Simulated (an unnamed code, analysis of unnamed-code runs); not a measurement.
# Optical absorption band of the F+ centre in CaO (PBE)

Aim: the optical absorption band of the F+ centre in CaO, to be set beside the measurement. Set-up: PBE, 64-site cell, PBE lattice, 420 eV, k: the zone centre alone, difference of Kohn-Sham levels. The model is a cell of 64 host atoms with 1 O taken out. No excited state is computed here: the difference of two Kohn–Sham levels of the ground state stands in for the transition energy. The difference of two Kohn–Sham levels is the crudest estimate of an excitation energy.

What was measured. Vertical absorption energy: 3.7 eV, by optical absorption (quoted in “Electronic Structure of the F Center in the Alkaline Earth Oxides”, 1976, T. M. Wilson and R. F. Wood, quoting earlier work (1968)). The calculation is set beside it at the end.

Main program and level: unnamed code; plane-wave PAW DFT, PBE; relaxation of all atoms of a defect supercell.

## Step 1: Starting point

The cell holds 63 atoms: 32 Ca and 31 O. Its edges and angles: a = 9.662 Å, b = 9.662 Å, c = 9.662 Å, α = 90.0°, β = 90.0°, γ = 90.0°. It derives from CaO (space group Fm-3m). Nearest the centre at fractional (0.250, 0.500, 0.500): Ca28 at 2.42 Å, Ca27 at 2.42 Å, Ca12 at 2.42 Å, Ca19 at 2.42 Å, Ca25 at 2.42 Å, Ca56 at 2.42 Å, O24 at 3.42 Å, O16 at 3.42 Å. The cell carries charge +1.

The host's primitive cell comes from a first run (plane-wave PAW DFT, PBE; relaxation of the host's cell and atoms): vectors of 3.416, 3.416 and 3.416 Å. That is 14.09 Å³ an atom. The supercell is built on it.

## Step 2: Relaxation, charge +1

Every later number rests on the structure around the defect, so the atoms are relaxed at the host's lattice first.

Contents of relax/input.yaml:

```yaml
relax:
  f_tol: 0.02
  max_steps: 80
  escape_saddle: false
crystal:
  lattice:
    - [9.66155723, 0.0, 0.0]
    - [0.0, 9.66155723, 0.0]
    - [0.0, 0.0, 9.66155723]
  atoms:
    - { symbol: Ca, position: [0.0, 0.0, 0.0] }
    - { symbol: Ca, position: [0.0, 0.25, 0.25] }
    - { symbol: Ca, position: [0.25, 0.0, 0.25] }
    - { symbol: Ca, position: [0.25, 0.25, 0.0] }
    - { symbol: O, position: [0.0, 0.0, 0.25] }
    - { symbol: O, position: [0.0, 0.25, 0.0] }
    - { symbol: O, position: [0.25, 0.0, 0.0] }
    - { symbol: O, position: [0.25, 0.25, 0.25] }
    - { symbol: Ca, position: [0.0, 0.0, 0.5] }
    - { symbol: Ca, position: [0.0, 0.25, 0.75] }
    - { symbol: Ca, position: [0.25, 0.0, 0.75] }
    - { symbol: Ca, position: [0.25, 0.25, 0.5] }
    - { symbol: O, position: [0.0, 0.0, 0.75] }
    - { symbol: O, position: [0.0, 0.25, 0.5] }
    - { symbol: O, position: [0.25, 0.0, 0.5] }
    - { symbol: O, position: [0.25, 0.25, 0.75] }
    - { symbol: Ca, position: [0.0, 0.5, 0.0] }
    - { symbol: Ca, position: [0.0, 0.75, 0.25] }
    - { symbol: Ca, position: [0.25, 0.5, 0.25] }
    - { symbol: Ca, position: [0.25, 0.75, 0.0] }
    - { symbol: O, position: [0.0, 0.5, 0.25] }
    - { symbol: O, position: [0.0, 0.75, 0.0] }
    - { symbol: O, position: [0.25, 0.5, 0.0] }
    - { symbol: O, position: [0.25, 0.75, 0.25] }
    - { symbol: Ca, position: [0.0, 0.5, 0.5] }
    - { symbol: Ca, position: [0.0, 0.75, 0.75] }
    - { symbol: Ca, position: [0.25, 0.5, 0.75] }
    - { symbol: Ca, position: [0.25, 0.75, 0.5] }
    - { symbol: O, position: [0.0, 0.5, 0.75] }
    - { symbol: O, position: [0.0, 0.75, 0.5] }
    - { symbol: O, position: [0.25, 0.75, 0.75] }
    - { symbol: Ca, position: [0.5, 0.0, 0.0] }
    - { symbol: Ca, position: [0.5, 0.25, 0.25] }
    - { symbol: Ca, position: [0.75, 0.0, 0.25] }
    - { symbol: Ca, position: [0.75, 0.25, 0.0] }
    - { symbol: O, position: [0.5, 0.0, 0.25] }
    - { symbol: O, position: [0.5, 0.25, 0.0] }
    - { symbol: O, position: [0.75, 0.0, 0.0] }
    - { symbol: O, position: [0.75, 0.25, 0.25] }
    - { symbol: Ca, position: [0.5, 0.0, 0.5] }
    - { symbol: Ca, position: [0.5, 0.25, 0.75] }
    - { symbol: Ca, position: [0.75, 0.0, 0.75] }
    - { symbol: Ca, position: [0.75, 0.25, 0.5] }
    - { symbol: O, position: [0.5, 0.0, 0.75] }
    - { symbol: O, position: [0.5, 0.25, 0.5] }
    - { symbol: O, position: [0.75, 0.0, 0.5] }
    - { symbol: O, position: [0.75, 0.25, 0.75] }
    - { symbol: Ca, position: [0.5, 0.5, 0.0] }
    - { symbol: Ca, position: [0.5, 0.75, 0.25] }
    - { symbol: Ca, position: [0.75, 0.5, 0.25] }
    - { symbol: Ca, position: [0.75, 0.75, 0.0] }
    - { symbol: O, position: [0.5, 0.5, 0.25] }
    - { symbol: O, position: [0.5, 0.75, 0.0] }
    - { symbol: O, position: [0.75, 0.5, 0.0] }
    - { symbol: O, position: [0.75, 0.75, 0.25] }
    - { symbol: Ca, position: [0.5, 0.5, 0.5] }
    - { symbol: Ca, position: [0.5, 0.75, 0.75] }
    - { symbol: Ca, position: [0.75, 0.5, 0.75] }
    - { symbol: Ca, position: [0.75, 0.75, 0.5] }
    - { symbol: O, position: [0.5, 0.5, 0.75] }
    - { symbol: O, position: [0.5, 0.75, 0.5] }
    - { symbol: O, position: [0.75, 0.5, 0.5] }
    - { symbol: O, position: [0.75, 0.75, 0.75] }
total_charge: 1
basis:
  ecutwfc: 420
  xc_grid: 2
hamiltonian:
  xc: pbe
kpoints:
  mp_grid: { grid: [1, 1, 1] }
magnetization:
  spin_polarized: true
  initial_magnetization: 1
  spin_locking: { lock_magnetization: hard }
scf:
  occupations: { method: fermi_dirac, width: 0.01 }
  max_iter: 120
output:
  forces: true
checkpoint:
  write: "../relax.run"
  compress: false
  write_wavefunctions: true
  write_every: 100000
```

On the command line:

```console
$ dft run input.yaml --threads 2 --pin off --max-ram 3768MiB --backend cpu --events-out ev --progress --plain --runs-dir out
```

Numbers of over 12 decimals in the logs are rounded to 6 here.

Output:

```text
[... repeated set-up lines and file paths are left out, and long positions are rounded to six places ...]
Engine: dft, x86_64-unknown-linux-gnu
Pseudopotentials: kind: paw
Pseudopotential: Ca, paw, valence charge 10, recommended cutoff 420 eV (normal), Ca.paw
Pseudopotential: O, paw, valence charge 6, recommended cutoff 420 eV (normal), O.paw
Functional definition: PBE
  parameter kappa = 0.804
  parameter beta = 0.066725
  exchange = pbe_x(kappa = kappa, mu = beta*pi^2/3)
  correlation = pbe_c(beta = beta)
Crystal: 63 atoms, lattice volume = 901.865 Å³
Basis set: ecut = 420 eV, 17557 PW (Γ), exchange–correlation on 144×144×144 points (8 copies of the dense FFT grid, shifted against one another)
Bands: 316, of which v1, the nominal top of the filled ones, is band 253 counted from 1 (252 counted from 0)
Symmetry: 48 space group operations
Space group: Pm-3m (ITA 221), of the structure as read, at distance tolerance 9.7e-5 Å
Magnetic group: BNS 221.92 (UNI 1594), of the structure as read, at distance tolerance 9.7e-5 Å
k-points: 1
Non-local potential: Ca, projectors of the file, l = 0: 3, l = 1: 2, l = 2: 2
Non-local potential: O, projectors of the file, l = 0: 2, l = 1: 2, l = 2: 1
PAW form: soft (Blöchl's): semilocal exchange-correlation on the pseudo side does not see the compensation charge
PAW one-centre angular grid: Ca, 110 points (default); XC on 64 Gauss nodes
PAW one-centre angular grid: O, 110 points (default); XC on 64 Gauss nodes
Initial density: superposition of atomic densities (chi_scale 0.1, normalization cell, long waves kept (reshape's long-wave potential 0.39 eV rms))
Starting moments: Σ|m| = 1 μB on 63 of 63 sites
Initial wavefunctions: pseudopotential atomic-orbital guess
Functional: x = pbe(κ = 0.804, μ = 0.219515), c = pbe(β = 0.066725)
SCF iter   1: F=—  HF=-75863.011152 eV  |F-HF|=—  |Δ(HF+E_count)|=         —  Δρ=5.15e-2 (↑4.93e-2 ↓5.15e-2)  dr2=9.46e1  dr2_m=3.01e-2  M=1.000 μB ∫|m|=1.034 μB  β_m=0.30  ethr=3.10e-3  ⟨swp⟩=7.0  Hψ=2648  notcnv=0  defer=73
preconditioner: auto → Resta (q_TF=auto, 2.477 Å⁻¹)  ε∞=3.4  [insulator: Δε(μ)=1.671 eV  Ē_g=16.590 eV  σ=0.010 eV  W_gap=0.66  n_scr=250 (ndim 8)  ℏωp=26.0 eV  f_vac=0.000  D(μ)=66.66/eV (n_scr^D=738)  ε∞_Penn≈3.4]
spin=Collinear: Resta preconditioning applied to the charge; magnetization (m = ρ↑ − ρ↓) channel mixes plain (no charge-response kernel on spin).
SCF iter   2: F=—  HF=-75845.101740 eV  |F-HF|=—  |Δ(HF+E_count)|=    1.79e1  Δρ=1.91e-2 (↑1.83e-2 ↓1.91e-2)  dr2=1.41e1  dr2_m=6.61e-2  M=1.000 μB ∫|m|=1.098 μB  β_m=0.35  ethr=3.10e-3  ⟨swp⟩=4.0  Hψ=1252  notcnv=0  defer=112
SCF iter   3: F=—  HF=-75842.844102 eV  |F-HF|=—  |Δ(HF+E_count)|=    2.26e0  Δρ=1.17e-2 (↑1.12e-2 ↓1.17e-2)  dr2=5.42e0  dr2_m=2.75e-2  M=1.000 μB ∫|m|=1.077 μB  β_m=0.59  ethr=2.79e-3  ⟨swp⟩=2.5  Hψ=742  notcnv=0  defer=117
SCF iter   4: F=—  HF=-75842.728633 eV  |F-HF|=—  |Δ(HF+E_count)|=   1.15e-1  Δρ=3.64e-3 (↑3.57e-3 ↓3.64e-3)  dr2=3.86e-1  dr2_m=6.94e-4  M=1.000 μB ∫|m|=1.051 μB  β_m=0.67  ethr=1.07e-3  ⟨swp⟩=3.0  Hψ=1034  notcnv=0  defer=117
SCF iter   5: F=—  HF=-75842.869505 eV  |F-HF|=—  |Δ(HF+E_count)|=   1.41e-1  Δρ=2.20e-3 (↑2.20e-3 ↓2.18e-3)  dr2=1.57e-1  dr2_m=8.56e-5  M=1.000 μB ∫|m|=1.043 μB  β_m=0.62  ethr=7.64e-5  ⟨swp⟩=2.0  Hψ=861  notcnv=0  defer=117
SCF iter   6: F=—  HF=-75842.874265 eV  |F-HF|=—  |Δ(HF+E_count)|=   4.76e-3  Δρ=4.01e-4 (↑3.58e-4 ↓4.01e-4)  dr2=5.71e-3  dr2_m=1.63e-5  M=1.000 μB ∫|m|=1.039 μB  β_m=0.78  ethr=3.11e-5  ⟨swp⟩=3.0  Hψ=884  notcnv=0  defer=117
SCF iter   7: F=—  HF=-75842.881404 eV  |F-HF|=—  |Δ(HF+E_count)|=   7.14e-3  Δρ=1.31e-4 (↑1.31e-4 ↓1.19e-4)  dr2=4.47e-4  dr2_m=3.52e-6  M=1.000 μB ∫|m|=1.038 μB  β_m=0.81  ethr=1.13e-6  ⟨swp⟩=2.0  Hψ=870  notcnv=0  defer=117
SCF iter   8: F=—  HF=-75842.881635 eV  |F-HF|=—  |Δ(HF+E_count)|=   2.32e-4  Δρ=5.23e-5 (↑5.16e-5 ↓5.23e-5)  dr2=8.14e-5  dr2_m=2.10e-7  M=1.000 μB ∫|m|=1.038 μB  β_m=0.76  ethr=8.85e-8  ⟨swp⟩=2.0  Hψ=957  notcnv=0  defer=117
SCF iter   9: F=—  HF=-75842.881634 eV  |F-HF|=—  |Δ(HF+E_count)|=   1.77e-6  Δρ=3.03e-5 (↑3.00e-5 ↓3.03e-5)  dr2=2.62e-5  dr2_m=4.01e-8  M=1.000 μB ∫|m|=1.039 μB  β_m=0.66  ethr=1.61e-8  ⟨swp⟩=2.0  Hψ=764  notcnv=0  defer=117
SCF iter  10: F=-75842.881629 eV  HF=-75842.881630 eV  |F-HF|=7.48e-7  |Δ(HF+E_count)|=   3.88e-6  Δρ=8.03e-6 (↑8.03e-6 ↓7.78e-6)  dr2=1.93e-6  dr2_m=1.34e-8  M=1.000 μB ∫|m|=1.039 μB  ethr=1.98e-9  ⟨swp⟩=3.0  Hψ=1373  notcnv=0
SCF 1 converged in 10 iterations: F = -75842.881629 eV  dr2 = 1.93e-6
  greatest PAW one-centre occupation: 0.995 electrons in one spin orbital (limit 2), on the Ca atom at site 24 (counted from 0), in its partial waves of l = 0
relax step   1: F+E_penalty+E_count = -75842.88162889 eV  Δ(F+E_penalty+E_count) = +0.000e0 eV  max|allowed force component| = 1.543e0 eV/Å  Δτ_max = 0.0000 Å  (10 SCF iters, dr2 threshold 1.00e-5 eV, accepted)
[... the SCF cycles and remarks between the steps are left out from here to the last step ...]
relax step   2: F+E_penalty+E_count = -75843.22059492 eV  Δ(F+E_penalty+E_count) = -3.390e-1 eV  max|allowed force component| = 1.208e0 eV/Å  Δτ_max = 0.1954 Å  (7 SCF iters, dr2 threshold 1.00e-4 eV, accepted)
relax step   3: F+E_penalty+E_count = -75843.58313030 eV  Δ(F+E_penalty+E_count) = -3.625e-1 eV  max|allowed force component| = 1.839e-1 eV/Å  Δτ_max = 0.0591 Å  (6 SCF iters, dr2 threshold 9.12e-5 eV, accepted)
relax step   4: F+E_penalty+E_count = -75843.59747833 eV  Δ(F+E_penalty+E_count) = -1.435e-2 eV  max|allowed force component| = 2.169e-2 eV/Å  Δτ_max = 0.0167 Å  (7 SCF iters, dr2 threshold 2.11e-6 eV, accepted)
SCF iter   1: F=—  HF=-75843.596380 eV  |F-HF|=—  |Δ(HF+E_count)|=         —  Δρ=1.31e-4 (↑1.29e-4 ↓1.31e-4)  dr2=7.60e-4  dr2_m=5.49e-8  M=1.000 μB ∫|m|=1.031 μB  β_m=0.30  ethr=1.85e-6  ⟨swp⟩=6.0  Hψ=1497  notcnv=0  defer=107
SCF iter   2: F=—  HF=-75843.596210 eV  |F-HF|=—  |Δ(HF+E_count)|=   1.69e-4  Δρ=7.77e-5 (↑7.57e-5 ↓7.77e-5)  dr2=2.60e-4  dr2_m=2.82e-8  M=1.000 μB ∫|m|=1.031 μB  β_m=0.48  ethr=1.51e-7  ⟨swp⟩=2.0  Hψ=736  notcnv=0  defer=107
SCF iter   3: F=—  HF=-75843.596135 eV  |F-HF|=—  |Δ(HF+E_count)|=   7.57e-5  Δρ=2.40e-5 (↑2.39e-5 ↓2.40e-5)  dr2=2.09e-5  dr2_m=3.03e-9  M=1.000 μB ∫|m|=1.031 μB  β_m=0.53  ethr=5.16e-8  ⟨swp⟩=2.0  Hψ=943  notcnv=0  defer=107
SCF iter   4: F=—  HF=-75843.598095 eV  |F-HF|=—  |Δ(HF+E_count)|=   1.96e-3  Δρ=8.22e-6 (↑8.22e-6 ↓8.14e-6)  dr2=2.19e-6  dr2_m=2.84e-10  M=1.000 μB ∫|m|=1.031 μB  β_m=0.66  ethr=4.14e-9  ⟨swp⟩=2.0  Hψ=932  notcnv=0  defer=107
SCF iter   5: F=-75843.598095 eV  HF=-75843.598095 eV  |F-HF|=1.80e-9  |Δ(HF+E_count)|=   4.66e-7  Δρ=1.88e-6 (↑1.88e-6 ↓1.86e-6)  dr2=9.72e-8  dr2_m=5.18e-11  M=1.000 μB ∫|m|=1.031 μB  ethr=1.98e-11  ⟨swp⟩=2.0  Hψ=2013  notcnv=0
SCF 5 converged in 5 iterations: F = -75843.598095 eV  dr2 = 9.72e-8
relax step   5: F+E_penalty+E_count = -75843.59809502 eV  Δ(F+E_penalty+E_count) = -6.167e-4 eV  max|allowed force component| = 9.966e-4 eV/Å  Δτ_max = 0.0039 Å  (5 SCF iters, accepted)
NSCF: frozen V_eff on 1 k-points
the band table was solved once a step of the walk had ended and its energy, with any forces and stress, was formed, with the checks that follow a solve (2581 applications of the Hamiltonian). They found nothing against the state; [...]
SCF converged after 5 iterations
Magnetization: 1.0000 μB (253.0000 up, 252.0000 down)
Absolute magnetization: 1.0339 μB (∫|ρ↑−ρ↓|, with the PAW one-centre terms)
Spin contamination: 0.0014 ħ² per cell (⟨S²⟩ above its minimum at these occupations)
Per-site moments (μB) at R_I (Å): [(2.9842645338715944e-5, 0.991293), (-9.177167181678273e-6, 0.995260), (0.000513332, 0.984742), [... 60 left out ...]
Free energy (F): -75843.598095 eV
Harris-Foulkes:  -75843.598095 eV  (|F-HF|=1.80e-9)
Internal energy: -75843.598095 eV  (E = F + TS)
E sigma→0 (E₀):  -75843.598095 eV
Fermi energy:    9.717177 (↑ 10.082977, ↓ 8.946976) eV
--- Per-component energies (eV) ---
  E_band       = -3364.421686
  E_kinetic    = 14400.833741
  E_local      = -29166.102526  (includes V_loc(G=0)·N_el)
  E_nonlocal   = 3516.830012
  E_hartree    = 9761.994170
  E_xc         = -6738.537972
  E_vxc        = -8475.774920  (∫ρ·V_xc dr)
  E_paw        = -32362.324100  (= ΣΔE_a)
  E_vpaw       = -3164.277695  (= ΣTr[D̂ρ^β])
  E_aug_tail   = 0.074227  (compensation charges beyond the density's cutoff)
  E_ewald      = -35256.365647
  E_smearing   = -0.000000  (= −TS)
  E_closure    = -0.000000  (closes the sum)
  E_deformation_potential = 18.780863  (in the stress; not in F)
  Σ components = -75843.598095   (vs F -75843.598095, Δ=0.00e0)
--- Forces (eV/Å), atoms counted from 1 ---
  atom   1  Ca     0.00093470     0.00000000    -0.00000000
  atom   2  Ca     0.00046597     0.00046597     0.00046597
  [... 5 atoms left out ...]
  atom   8  O      0.00000000    -0.00054150    -0.00054150
  [... 3 atoms left out ...]
  atom  12  Ca    -0.00000000    -0.00098986     0.00000000
  [... 1 atom left out ...]
  atom  14  O     -0.00054150    -0.00054150    -0.00000000
  [... 4 atoms left out ...]
  atom  19  Ca    -0.00000000     0.00000000    -0.00098986
  [... 4 atoms left out ...]
  atom  24  O      0.00000000     0.00054150    -0.00054150
  atom  25  Ca    -0.00098986     0.00000000     0.00000000
  [... 1 atom left out ...]
  atom  27  Ca    -0.00000000     0.00000000     0.00098986
  atom  28  Ca     0.00000000     0.00098986     0.00000000
  [... 2 atoms left out ...]
  atom  31  O      0.00000000     0.00054150     0.00054150
  [... 24 atoms left out ...]
  atom  56  Ca     0.00098986    -0.00000000     0.00000000
  [... 7 atoms left out ...]
  max |Σ_I F_I| component: 1.73e-18 eV/Å
--- Band table (eV) ---
  k-point 0 ↑: bands = ["-30.3181", "-30.2858", "-30.2858", "-30.2858", [... 308 left out ...] "15.1289", "15.1289", "15.1656", "15.1656"]
  k-point 0 ↓: bands = ["-30.2961", "-30.2624", "-30.2624", "-30.2591", [... 308 left out ...] "15.1396", "15.1396", "15.1693", "15.1693"]
--- Relaxed structure (5 steps of the walk, 5 accepted, 0 SCFs on fresh bases) ---
  F+E_penalty+E_count = -75843.59809502 eV   max|allowed force component| = 9.966e-4 eV/Å
  atoms:
    - { symbol: Ca, position: [-0.001269, 1.0669631377590054e-19, 0] }
    - { symbol: Ca, position: [0.000285, 0.250285, 0.250285] }
    [... 5 atoms left out ...]
    - { symbol: O, position: [0.25, 0.252002, 0.252002] }
    [... 3 atoms left out ...]
    - { symbol: Ca, position: [0.25, 0.237058, 0.5] }
    [... 1 atom left out ...]
    - { symbol: O, position: [0.002002, 0.252002, 0.5] }
    [... 4 atoms left out ...]
    - { symbol: Ca, position: [0.25, 0.5, 0.237058] }
    [... 4 atoms left out ...]
    - { symbol: O, position: [0.25, 0.747998, 0.252002] }
    - { symbol: Ca, position: [-0.012942, 0.5, 0.5] }
    [... 1 atom left out ...]
    - { symbol: Ca, position: [0.25, 0.5, 0.762942] }
    - { symbol: Ca, position: [0.25, 0.762942, 0.5] }
    [... 2 atoms left out ...]
    - { symbol: O, position: [0.25, 0.747998, 0.747998] }
    [... 24 atoms left out ...]
    - { symbol: Ca, position: [0.512942, 0.5, 0.5] }
    [... 7 atoms left out ...]
```

Elapsed: 77 s, on 2 threads of Intel Xeon Platinum 8488C (Sapphire Rapids), shared host; peak memory 1.9 GiB.

[end of part 1 of 2]

[Logs are printed without paths, hosts, clocks, repeated set-up lines and the standing remarks that a program may print on its own settings, such as how far it seeks lower states.]

[Hosts, paths, dates, database ids (printed as entryN), source tags and the programs' standing remarks are cut or masked in the printed files.]

[For some hosts the program warned that the k-mesh of the response run may be too coarse for force constants and the static dielectric constant; such warnings are not shown here.]
